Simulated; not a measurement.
Computed with DFT PBE, scalar-relativistic, plane waves, PAW. Settings: cutoff 420 eV, Γ-centred meshes spaced at most about 0.3 Å⁻¹, and about 0.25 Å⁻¹ or finer for metals (2π included), Gaussian smearing. Spin is collinear in cells that carry moments; the others ran without spin or lost their moments.

Each guess is relaxed in cell and atoms at zero pressure, on a coarse mesh first where it starts far from rest and then on a converged one. The steps can't lower the symmetry of the start, but it can rise. Energies are static (0 K, no zero-point motion).

Two unrelaxed guesses for ScCdC4N4:

Guess 1.

```cif
data_structure
_symmetry_space_group_name_H-M 'P-43m'
_symmetry_Int_Tables_number 215
_cell_length_a 6.1078
_cell_length_b 6.1078
_cell_length_c 6.1078
_cell_angle_alpha 90.000
_cell_angle_beta 90.000
_cell_angle_gamma 90.000
_cell_volume 227.85
loop_
_atom_site_label
_atom_site_type_symbol
_atom_site_symmetry_multiplicity
_atom_site_Wyckoff_symbol
_atom_site_fract_x
_atom_site_fract_y
_atom_site_fract_z
_atom_site_occupancy
Sc1 Sc 1 a 0.00000 0.00000 0.00000 1
Cd1 Cd 1 b 0.50000 0.50000 0.50000 1
C1 C 4 e 0.19113 0.19113 0.19113 1
N1 N 4 e 0.30173 0.30173 0.30173 1
```

Guess 2.

```cif
data_structure
_symmetry_space_group_name_H-M 'P4/mmm'
_symmetry_Int_Tables_number 123
_cell_length_a 7.4826
_cell_length_b 7.4826
_cell_length_c 3.2419
_cell_angle_alpha 90.000
_cell_angle_beta 90.000
_cell_angle_gamma 90.000
_cell_volume 181.51
loop_
_atom_site_label
_atom_site_type_symbol
_atom_site_symmetry_multiplicity
_atom_site_Wyckoff_symbol
_atom_site_fract_x
_atom_site_fract_y
_atom_site_fract_z
_atom_site_occupancy
Sc1 Sc 1 c 0.50000 0.50000 0.00000 1
Cd1 Cd 1 a 0.00000 0.00000 0.00000 1
C1 C 4 j 0.18909 0.81091 0.00000 1
N1 N 4 j 0.29966 0.70034 0.00000 1
```

Question: Which guess leads to the lower structure, and by how much?

Answer: Guess 2 ends lower, by 12 meV/atom. Guess 1: P-43m at 22.8 Å³/atom → P-43m at 27.5 Å³/atom; Guess 2: P4/mmm at 18.2 Å³/atom → P4/mmm at 23.8 Å³/atom. The shortest distance is 1.17 Å (C–N) in the end of guess 1 and 1.17 Å (C–N) in the end of guess 2. End of guess 1. Conventional cell: a = 6.506 Å. Sc has 4 C at 2.28 Å; Cd has 4 N at 2.19 Å; C is surrounded by 1 N at 1.17 Å and 1 Sc at 2.28 Å; N is surrounded by 1 C at 1.17 Å and 1 Cd at 2.19 Å. End of guess 2. Conventional cell: a = 7.998 Å, c = 3.717 Å. Around Sc lie 4 N at 2.17 Å; Cd has 4 C at 2.32 Å; C is surrounded by 1 N at 1.17 Å and 1 Cd at 2.32 Å; around N lie 1 C at 1.17 Å and 1 Sc at 2.17 Å.

Ends held by symmetry can be saddle points. Neither end is the lowest form computed: that has space group P-43m (No. 215) and lies 109 meV/atom below the better end. Even the lowest of the cells shown lies +0.25 eV/atom against the elements. The k mesh leaves some 4 meV/atom of noise in the energy of each metallic cell. A magnetic state wasn't ruled out in cells without spin, among them P4/mmm. The magnetic state reached may not be the lowest. Some types were kept out of the candidates beforehand, so the set may lack a known form.
